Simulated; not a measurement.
input.yaml

```yaml
crystal:
  lattice:
    - [-1.3997115493, 1.3997115493, 1.3997115493]
    - [1.3997115493, -1.3997115493, 1.3997115493]
    - [1.3997115493, 1.3997115493, -1.3997115493]
  atoms:
    - { symbol: Fe, position: [0.0, 0.0, 0.0] }
hamiltonian:
  xc: blyp
  pseudopotentials:
    kind: paw
    paw:
      Fe: "pseudopotentials/Fe.paw"
basis:
  ecutwfc: 420
  fft_grid_basis: typed
kpoints:
  mp_grid: { grid: [26, 26, 26], shift: [0, 0, 0] }
magnetization:
  spin_polarized: false
scf:
  occupations: { method: fermi_dirac, width: 0.1 }
```

Output

```
Engine: dft, x86_64-unknown-linux-gnu
Pseudopotentials: kind: paw
Pseudopotential: Fe, paw, valence charge 16, recommended cutoff 420 eV (normal) 
Functional definition: BLYP
  parameter beta = 0.0042
  parameter a = 0.04918
  parameter b = 0.132
  parameter c = 0.2533
  parameter d = 0.349
  exchange = b88_x(beta = beta)
  correlation = lyp_c(a = a, b = b, c = c, d = d)
Crystal: 1 atoms, lattice volume = 10.969 Å³
Basis set: ecut = 420 eV, 201 PW (Γ), exchange–correlation on 36×36×36 points (8 copies of the dense FFT grid, shifted against one another)
Bands: 12, of which v1, the nominal top of the filled ones, is band 8 counted from 1 (7 counted from 0)
Symmetry: 48 space group operations
Space group: Im-3m (ITA 229), of the structure as read, at distance tolerance 2.2e-5 Å
k-points: 511 of 17576
Non-local potential: Fe, projectors of the file, l = 0: 3, l = 1: 2, l = 2: 3, l = 3: 1
PAW form: soft (Blöchl's): semilocal exchange-correlation on the pseudo side does not see the compensation charge
PAW frozen core: Fe, regenerated for the run's functional, and the local potential with it (the file was generated under x = pbe(κ = 0.804, μ = 0.2195149727645171), c = pbe(β = 0.06672455060314922))
PAW one-centre angular grid: Fe, 590 points (default); XC on 64 Gauss nodes
Initial density: superposition of atomic densities (neutral atoms: chi_scale 0, normalization atom), corrected by the library's trained network
Initial wavefunctions: pseudopotential atomic-orbital guess
Functional: x = b88, c = lyp
SCF iter   1: F=—  HF=-4487.745255 eV  |F-HF|=—  |Δ(HF+E_count)|=         —  Δρ=3.14e-2  dr2=7.97e-2  ethr=1.77e-3  ⟨swp⟩=4.8  Hψ=31455  notcnv=0
SCF iter   2: F=—  HF=-4487.729243 eV  |F-HF|=—  |Δ(HF+E_count)|=   1.60e-2  Δρ=5.25e-3  dr2=2.50e-3  ethr=4.98e-4  ⟨swp⟩=2.0  Hψ=11626  notcnv=0
SCF iter   3: F=—  HF=-4487.729009 eV  |F-HF|=—  |Δ(HF+E_count)|=   2.34e-4  Δρ=1.66e-3  dr2=2.20e-4  ethr=1.56e-5  ⟨swp⟩=1.0  Hψ=6166  notcnv=0
SCF iter   4: F=—  HF=-4487.729014 eV  |F-HF|=—  |Δ(HF+E_count)|=   5.44e-6  Δρ=1.05e-4  dr2=5.36e-7  ethr=1.38e-6  ⟨swp⟩=1.2  Hψ=6549  notcnv=0
SCF iter   5: F=—  HF=-4487.729018 eV  |F-HF|=—  |Δ(HF+E_count)|=   3.48e-6  Δρ=2.26e-5  dr2=1.03e-8  ethr=3.35e-9  ⟨swp⟩=2.3  Hψ=9696  notcnv=0
SCF iter   6: F=-4487.729018 eV  HF=-4487.729018 eV  |F-HF|=1.48e-10  |Δ(HF+E_count)|=   2.38e-8  Δρ=2.10e-6  dr2=3.61e-10  ethr=6.46e-11  ⟨swp⟩=1.1  Hψ=18091  notcnv=0
SCF 1 converged in 6 iterations: F = -4487.729018 eV  dr2 = 3.61e-10
SCF converged after 6 iterations
Free energy (F): -4487.729018 eV
Harris-Foulkes:  -4487.729018 eV  (|F-HF|=1.48e-10)
Internal energy: -4487.617843 eV  (E = F + TS)
E sigma→0 (E₀):  -4487.673430 eV
Entropy (-TS):   -0.111175 eV (-111.175 meV/atom)
Fermi energy:    19.888882 eV
--- Per-component energies (eV) ---
  E_band       = -192.265139
  E_kinetic    = 353.438628
  E_local      = -2021.640632  (includes V_loc(G=0)·N_el)
  E_nonlocal   = 214.311779
  E_hartree    = 853.665836
  E_xc         = -116.683115
  E_vxc        = -149.974287  (∫ρ·V_xc dr)
  E_paw        = -1374.631069  (= ΣΔE_a)
  E_vpaw       = -295.732103  (= ΣTr[D̂ρ^β])
  E_aug_tail   = 0.000873  (compensation charges beyond the density's cutoff)
  E_ewald      = -2396.090092
  E_core_change = 0.009949  (= ΣΔE_core)
  E_smearing   = -0.111175  (= −TS)
  E_closure    = 0.000000  (closes the sum)
  Σ components = -4487.729018   (vs F -4487.729018, Δ=0.00e0)
```

Run time: the run behind this took 6.6 s of wall time on one thread (processor not recorded). The program was a development build.
